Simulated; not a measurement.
Below is a relaxed structure of SnGe2Se3. The cell was found from a structure generator's guess, not taken from experiment.

Computed with DFT PBE, scalar-relativistic, plane waves, PAW. Cutoff 420 eV, Γ-centred mesh, Gaussian smearing, no spin polarisation.

```xyz
12
Lattice="8.5632 0.0000 0.0000 0.0000 4.1391 0.0000 -0.3304 0.0000 8.6290" Properties=species:S:1:pos:R:3 pbc="T T T"
Sn    7.9378    1.0348    6.8656
Sn    0.2950    3.1043    1.7634
Ge    5.4791    1.0348    1.3457
Ge    2.5621    1.0348    4.1042
Ge    2.7538    3.1043    7.2833
Ge    5.6707    3.1043    4.5248
Se    7.1757    1.0348    3.2163
Se    1.7238    1.0348    0.1019
Se    4.2740    1.0348    5.9498
Se    1.0572    3.1043    5.4127
Se    3.9588    3.1043    2.6792
Se    6.5090    3.1043    8.5272
```

The zero of energy is the elements' standard structures at the same level; no fitted shifts are applied. The references include grey tin.

(1) Find its symmetry and describe it.

(2) What is its formation energy per atom?

(3) Is it a metal?

## Answers

(1) P2_1/m (No. 11). Conventional cell: a = 8.563 Å, b = 4.139 Å, c = 8.635 Å, β = 92.2°. Sn is surrounded by 1 Se at 2.75 Å and 4 Se at 3.01–3.04 Å; Ge on its first site is surrounded by 1 Se at 2.53 Å and 4 Se at 2.87–2.89 Å; Ge on its second site is surrounded by 1 Se at 2.52 Å and 4 Se at 2.87 Å; around Se on its first site lie 1 Ge at 2.53 Å, 2 Ge at 2.87 Å and 2 Sn at 3.04 Å; 2 more sites not described.

(2) −0.272 eV/atom. A negative formation energy is needed for stability but isn't enough: competing phases decide.

(3) No, the gap on the 4×8×4 mesh is 0.51 eV.

The last run used a 4×8×4 mesh (in the run's order of axes) for its 12-atom cell and Gaussian smearing of 0.02 eV. Weakly bound directions are ill-defined at this level, which has no dispersion term. Kohn–Sham gaps at this level usually fall short of measured ones. The reference form of Se is held partly by dispersion forces, which this level lacks. Symmetry constrained the relaxation, so the result can be a saddle point.

Wall time of the runs with 12 atoms in the input, where recorded: PBE single point, 18 s; PBE cell relaxation (3 runs), 2.1 to 7.4 min each. They ran on one thread of AMD EPYC 7R43 (Zen 3). Launch command: `dft run input.yaml --threads 1 --pin off --max-ram 2560MiB --backend cpu --events-out ev --progress --plain --runs-dir out`. This isn't a like-for-like benchmark. The hosts were shared with other jobs. The program was a development build.
